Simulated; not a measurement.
## Lu3Si in the antiAuCu3 structure

Computed with an electronic-structure code (plane waves, PAW, 420 eV cutoff): PBE, scalar-relativistic, no spin polarisation, Γ-centred 8×8×8 mesh, 0.05 eV Gaussian smearing. The datasets are the program's generated set soft_2.

```xyz
4
Lattice="4.5207 0.0000 0.0000 0.0000 4.5207 0.0000 0.0000 0.0000 4.5207" Properties=species:S:1:pos:R:3 pbc="T T T"
Lu    0.0000    2.2603    2.2603
Lu    2.2603    2.2603    0.0000
Lu    2.2603    0.0000    2.2603
Si    0.0000    0.0000    0.0000
```

The start was a prototype's sites filled with these elements, not a measured cell.

The geometry was relaxed with PBE and stays fixed; the gap of the first row includes a band path, the others are on their meshes. A negative pressure means that the level wants a smaller cell.

| level | k-mesh | gap (eV) | P (GPa) | f electrons (Löwdin) | rough cost (core-min) |
| --- | --- | --- | --- | --- | --- |
| PBE | 8×8×8 | metal | 0.0 | 13.98 | – |
| PBEsol | 8×8×8 | metal | -3.3 | 13.98 | 0.21 |
| PBE with spin–orbit coupling | 8×8×8 | metal | -0.3 | 13.98 | 2 |
| LDA | 8×8×8 | metal | -6.1 | 13.99 | 0.2 |

Problem. Give the gap and the pressure for r²SCAN (8×8×8, 500 eV).

Solution. Gap zero (metallic), pressure -1.2 GPa; cost about 30 core-seconds.

**Reading the ladder.**

To first order a pressure P at this geometry moves the equilibrium volume by ΔV/V ≈ P/B0, with B0 = 63 GPa from PBE's equation of state: PBE with spin–orbit coupling −0.34/63.2 = −0.5 %, about 23.0 Å³/atom; r²SCAN −1.18/63.2 = −1.9 %, about 22.7 Å³/atom; PBEsol −3.30/63.2 = −5.2 %, about 21.9 Å³/atom; LDA −6.09/63.2 = −9.6 %, about 20.9 Å³/atom (from 23.10). These are estimates, not relaxations, and those over 6 % overshoot where the cell shrinks, since it stiffens.

The pressures rise from LDA over PBEsol to PBE. The gradient terms favour an uneven density and so weaken the binding; PBEsol's are smaller than PBE's, and LDA has none.

The cell is a metal with an odd number of electrons, and spin polarisation wasn't tried.

Pressures are a third of the stress tensor's trace; costs are rough, on shared cores (Arm Neoverse V2).
